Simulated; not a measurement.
**Where the states of HgBr2 lie**

```cif
data_structure
_symmetry_space_group_name_H-M 'P 1'
_symmetry_Int_Tables_number 1
_cell_length_a 5.0244
_cell_length_b 5.0244
_cell_length_c 5.0244
_cell_angle_alpha 60.000
_cell_angle_beta 60.000
_cell_angle_gamma 60.000
_cell_volume 89.69
loop_
_atom_site_label
_atom_site_type_symbol
_atom_site_fract_x
_atom_site_fract_y
_atom_site_fract_z
_atom_site_occupancy
Hg1 Hg 0.00000 0.00000 0.00000 1
Br1 Br 0.25000 0.25000 0.25000 1
Br2 Br 0.75000 0.75000 0.75000 1
```

The runs use the primitive cell with vectors (0.000, 3.553, 3.553), (3.553, 0.000, 3.553), (3.553, 3.553, 0.000) Å, to which the k mesh refers.

The structure comes from a relaxation in the same program, started in the fluorite type, and has space group Fm-3m. Whether it is a known phase or the ground state wasn't checked.

No spin–orbit coupling, which matters for the heavy atoms here.

These are results of an electronic-structure code, DFT, PBE, all-electron LAPW, scalar-relativistic, not measurements.

The runs use a Γ-centred 9×9×9 k mesh, Fermi–Dirac smearing of 0.03 eV, basis error target 1 meV/atom, no spin polarisation.

States per eV and cell, averaged over 0.6 eV, from -6.4 to 6.0 eV, with energies (bin centres) from the Fermi level; empty bins are left out. The partial columns, the largest 4 alone, are projections on Löwdin-orthogonalised atomic shells (those that the program's projection atoms carry: the occupied ones and, for some elements, an empty d or f shell; other empty shells have no column), summed over atoms of an element. Weights on diffuse s and p shells depend on that basis and aren't pure angular character.

| E (eV) | total | Br 4p | Hg 5d | Hg 6s | Br 4s |
| --- | --- | --- | --- | --- | --- |
| -6.2 | 0.97 | 0.10 | 0.87 | 0.00 | 0.00 |
| -5.6 | 15.70 | 0.61 | 15.00 | 0.03 | 0.04 |
| -4.4 | 1.96 | 1.03 | 0.10 | 0.79 | 0.03 |
| -3.8 | 0.93 | 0.49 | 0.01 | 0.38 | 0.03 |
| -3.2 | 1.35 | 1.16 | 0.04 | 0.12 | 0.02 |
| -2.6 | 3.07 | 2.81 | 0.13 | 0.06 | 0.02 |
| -2.0 | 3.34 | 3.08 | 0.12 | 0.05 | 0.02 |
| -1.4 | 2.27 | 2.09 | 0.09 | 0.03 | 0.01 |
| -0.8 | 4.01 | 3.81 | 0.15 | 0.02 | 0.01 |
| -0.2 | 3.11 | 3.00 | 0.07 | 0.01 | 0.00 |
| 0.4 | 0.16 | 0.08 | 0.00 | 0.07 | 0.00 |
| 1.0 | 1.33 | 0.61 | 0.00 | 0.67 | 0.01 |
| 1.6 | 1.81 | 0.83 | 0.00 | 0.93 | 0.01 |
| 4.6 | 0.25 | 0.00 | 0.00 | 0.00 | 0.00 |
| 5.2 | 1.07 | 0.01 | 0.00 | 0.01 | 0.00 |
| 5.8 | 1.48 | 0.03 | 0.00 | 0.01 | 0.00 |

Where is the centre of the filled Hg 5d states between -14 eV and the top of the filled states?

-5.56 eV from the Fermi level.

Run time: the run behind this (3 atoms in its input) took 43 s of wall time on one thread (processor not recorded). The program was a development build.
